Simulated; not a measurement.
Input

```yaml
crystal:
  lattice:
    - [3.6597806308, 0.0, 0.0]
    - [-1.8298903154, 3.1694629985, 0.0]
    - [0.0, 0.0, 5.9175791654]
  atoms:
    - { symbol: Ho, position: [0.3333333333, 0.6666666667, 0.25], spin: 3.54, spin_axis: [0, 0, 1] }
    - { symbol: Ho, position: [0.6666666667, 0.3333333333, 0.75], spin: -3.54, spin_axis: [0, 0, 1] }
hamiltonian:
  xc: pbe
  pseudopotentials:
    kind: paw_fr
    paw:
      Ho: "pseudopotentials/Ho.paw"
basis:
  ecutwfc: 420
  fft_grid_basis: typed
kpoints:
  mp_grid: { grid: [10, 10, 6], shift: [0, 0, 0] }
magnetization:
  noncollinear: true
  spin_orbit: true
scf:
  occupations: { method: fermi_dirac, width: 0.05 }
```

and its output:

```
band count auto-derived: 60 (N_el = 42.0; filled up to band 42; 52 by the electrons, moments and atoms)
Engine: dft, x86_64-unknown-linux-gnu
Pseudopotentials: kind: paw_fr
Pseudopotential: Ho, paw_fr, valence charge 21, recommended cutoff 420 eV (normal) 
Functional definition: PBE
  parameter kappa = 0.804
  parameter beta = 0.06672455060314922
  exchange = pbe_x(kappa = kappa, mu = beta*pi^2/3)
  correlation = pbe_c(beta = beta)
Crystal: 2 atoms, lattice volume = 68.641 Å³
Basis set: ecut = 420 eV, 1327 PW (Γ)
Bands: 60, of which v1, the nominal top of the filled ones, is band 42 counted from 1 (41 counted from 0)
Symmetry: 12 space group operations + 12 with time reversal
Magnetic group: BNS 194.266 (UNI 1496), of the structure as read, at distance tolerance 4.1e-5 Å
k-points: 88 of 600
Projection manifold: j_resolved (fully-relativistic pseudo-atomic orbitals)
Non-local potential: Ho, projectors of the file, l = 0: 3, l = 1: 4, l = 2: 4, l = 3: 6
PAW form: soft (Blöchl's): semilocal exchange-correlation on the pseudo side does not see the compensation charge
PAW one-centre angular grid: Ho, 590 points (default); XC on 64 Gauss nodes
Initial density: superposition of atomic densities (chi_scale 0.1, normalization cell)
Starting moments: Σ|m| = 7.08 μB on 2 of 2 sites
Initial wavefunctions: pseudopotential atomic-orbital guess
Functional: x = pbe(κ = 0.804, μ = 0.2195149727645171), c = pbe(β = 0.06672455060314922)
SCF iter   1: F=—  HF=-22663.233656 eV  |F-HF|=—  |Δ(HF+E_count)|=         —  Δρ=2.06e-1  dr2=2.06e-1  dr2_m=6.80e0  ethr=3.10e-3  |M|=1.13e-15 ∫|m|=7.14e0 μB  |m|>n=0.0e0 m-floor=0.0e0 τ_xc=5.2e-15 mc-row=0.0e0 uncertified=2  β_m=0.30  ⟨swp⟩=7.2  Hψ=25147  notcnv=0  defer=11
Mixer restart at iter 1: flushing history
spin=Noncollinear: Kerker preconditioning applied to the charge; magnetization (m_x, m_y, m_z) channels mix plain (no charge-response kernel on spin).
SCF iter   2: F=—  HF=-22663.554438 eV  |F-HF|=—  |Δ(HF+E_count)|=   3.21e-1  Δρ=1.52e-1  dr2=8.67e-2  dr2_m=3.68e0  ethr=4.90e-4  |M|=1.04e-16 ∫|m|=7.16e0 μB  |m|>n=0.0e0 m-floor=0.0e0 τ_xc=2.9e-3 mc-row=0.0e0  β_m=0.65  ⟨swp⟩=3.0  Hψ=10305  notcnv=0  defer=172
SCF iter   3: F=—  HF=-22665.255024 eV  |F-HF|=—  |Δ(HF+E_count)|=    1.70e0  Δρ=2.31e-2  dr2=2.89e-1  dr2_m=2.04e-3  ethr=2.07e-4  |M|=9.10e-16 ∫|m|=7.23e0 μB  |m|>n=0.0e0 m-floor=0.0e0 τ_xc=3.5e-3 mc-row=0.0e0  β_m=0.49  ⟨swp⟩=5.1  Hψ=13750  notcnv=0  defer=174
SCF iter   4: F=—  HF=-22664.101558 eV  |F-HF|=—  |Δ(HF+E_count)|=    1.15e0  Δρ=3.99e-3  dr2=8.09e-3  dr2_m=2.70e-3  ethr=2.07e-4  |M|=1.53e-16 ∫|m|=7.19e0 μB  |m|>n=0.0e0 m-floor=0.0e0 τ_xc=3.5e-3 mc-row=0.0e0  β_m=0.74  ⟨swp⟩=4.6  Hψ=15778  notcnv=0  defer=86
...
SCF iter  18: F=-22664.701096 eV  HF=-22664.701096 eV  |F-HF|=4.18e-8  |Δ(HF+E_count)|=   1.49e-7  Δρ=1.32e-5  dr2=6.58e-8  dr2_m=2.76e-8  ethr=2.38e-10  |M|=1.39e-15 ∫|m|=6.83e0 μB  |m|>n=0.0e0 m-floor=0.0e0 τ_xc=1.5e-2 mc-row=0.0e0  ⟨swp⟩=4.2  Hψ=15352  notcnv=0
SCF 1 converged in 18 iterations: F = -22664.701096 eV  dr2 = 6.58e-8
SCF converged after 18 iterations
Magnetization: |M| = 0.0000 μB,  M = (+0.0000, -0.0000, -0.0000) μB
Absolute magnetization: 6.9256 μB (∫|m|, with the PAW one-centre terms)
  site 0: m = (+0.0000, +0.0000, +3.3561) μB, |m| = 3.3561 μB  (R = 1.50 Å)
  site 1: m = (+0.0000, -0.0000, -3.3561) μB, |m| = 3.3561 μB  (R = 1.50 Å)
Free energy (F): -22664.701096 eV
Harris-Foulkes:  -22664.701096 eV  (|F-HF|=4.18e-8)
Internal energy: -22664.618233 eV  (E = F + TS)
E sigma→0 (E₀):  -22664.659665 eV
Entropy (-TS):   -0.082863 eV (-41.432 meV/atom)
Fermi energy:    11.365933 eV
--- Per-component energies (eV) ---
  E_band       = -38.754700
  E_kinetic    = 732.622957
  E_local      = -8028.770620  (includes V_loc(G=0)·N_el)
  E_nonlocal   = 1265.233149
  E_hartree    = 3431.532264
  E_xc         = -384.646863
  E_vxc        = -440.614020  (∫ρ·V_xc dr)
  E_paw        = -14037.026677  (= ΣΔE_a)
  E_vpaw       = -430.261551  (= ΣTr[D̂ρ^β])
  E_aug_tail   = 0.000071  (compensation charges beyond the density's cutoff)
  E_ewald      = -5643.562515
  E_smearing   = -0.082863  (= −TS)
  E_closure    = -0.000000  (closes the sum)
  Σ components = -22664.701096   (vs F -22664.701096, Δ=0.00e0)
--- Band table (eV; the first three rows and the last of 88) ---
  k-point 0: bands = ["-36.8675", "-36.8675", "-35.4246", "-35.4246", "-15.2447", "-15.2447", "-14.8618", "-14.8618", "-10.1846", "-10.1846", "-10.1580", "-10.1580", "-9.6309", "-9.6309", "-9.1753", "-9.1753", "6.3849", "6.3849", "7.9873", "7.9873", "8.2749", "8.2749", "8.2900", "8.2900", "8.5603", "8.5603", "8.7668", "8.7668", "9.1923", "9.1923", "9.3130", "9.3130", "9.4612", "9.4612", "10.3487", "10.3487", "10.7630", "10.7630", "10.7675", "10.7675", "11.3449", "11.3449", "11.7989", "11.7989", "12.0226", "12.0226", "12.1571", "12.1571", "12.2763", "12.2763", "13.5506", "13.5506", "13.7204", "13.7204", "13.7736", "13.7736", "14.2606", "14.2606", "14.5146", "14.5146"]
  k-point 1: bands = ["-36.8674", "-36.8674", "-35.4247", "-35.4247", "-15.2409", "-15.2409", "-14.8653", "-14.8653", "-10.1842", "-10.1842", "-10.1366", "-10.1366", "-9.6569", "-9.6569", "-9.1759", "-9.1759", "6.5623", "6.5623", "7.9874", "7.9874", "8.2750", "8.2750", "8.2901", "8.2901", "8.5609", "8.5609", "8.7646", "8.7646", "9.1911", "9.1911", "9.2100", "9.2100", "9.3601", "9.3601", "10.3421", "10.3421", "10.7641", "10.7641", "10.7652", "10.7652", "11.3475", "11.3475", "11.7991", "11.7991", "12.0270", "12.0270", "12.1275", "12.1275", "12.2790", "12.2790", "13.4818", "13.4818", "13.5364", "13.5364", "13.6948", "13.6948", "14.1236", "14.1236", "14.3401", "14.3401"]
  k-point 2: bands = ["-36.8673", "-36.8673", "-35.4248", "-35.4248", "-15.2330", "-15.2330", "-14.8725", "-14.8725", "-10.1834", "-10.1834", "-10.0852", "-10.0852", "-9.7176", "-9.7176", "-9.1769", "-9.1769", "7.0645", "7.0645", "7.9874", "7.9874", "8.2751", "8.2751", "8.2904", "8.2904", "8.5620", "8.5620", "8.6222", "8.6222", "8.7607", "8.7607", "9.1949", "9.1949", "9.3444", "9.3444", "10.3292", "10.3292", "10.7638", "10.7638", "10.7696", "10.7696", "11.3531", "11.3531", "11.8092", "11.8092", "12.0355", "12.0355", "12.2193", "12.2193", "12.2846", "12.2846", "13.1092", "13.1092", "13.4089", "13.4089", "13.6019", "13.6019", "13.8601", "13.8601", "14.0361", "14.0361"]
  k-point 87: bands = ["-36.8439", "-36.8439", "-35.3985", "-35.3985", "-15.3432", "-15.3432", "-14.9495", "-14.9495", "-10.4867", "-10.4867", "-10.1733", "-10.1733", "-9.7755", "-9.7755", "-9.4797", "-9.4797", "7.9593", "7.9593", "8.2278", "8.2278", "8.2372", "8.2372", "8.5659", "8.5659", "8.8081", "8.8081", "9.1764", "9.1764", "9.4154", "9.4154", "10.3881", "10.3881", "10.5470", "10.5470", "10.7528", "10.7528", "10.9189", "10.9189", "10.9390", "10.9390", "11.3447", "11.3447", "11.5050", "11.5050", "11.6891", "11.6891", "11.7676", "11.7676", "11.9576", "11.9576", "11.9671", "11.9671", "12.1585", "12.1585", "12.3425", "12.3425", "14.5074", "14.5074", "14.7449", "14.7449"]
```

The f occupation was not exhaustively searched.

The run behind this (2 atoms in its input) needed 2.1 min (wall time) on 4 threads (processor not recorded). The program was a development build.
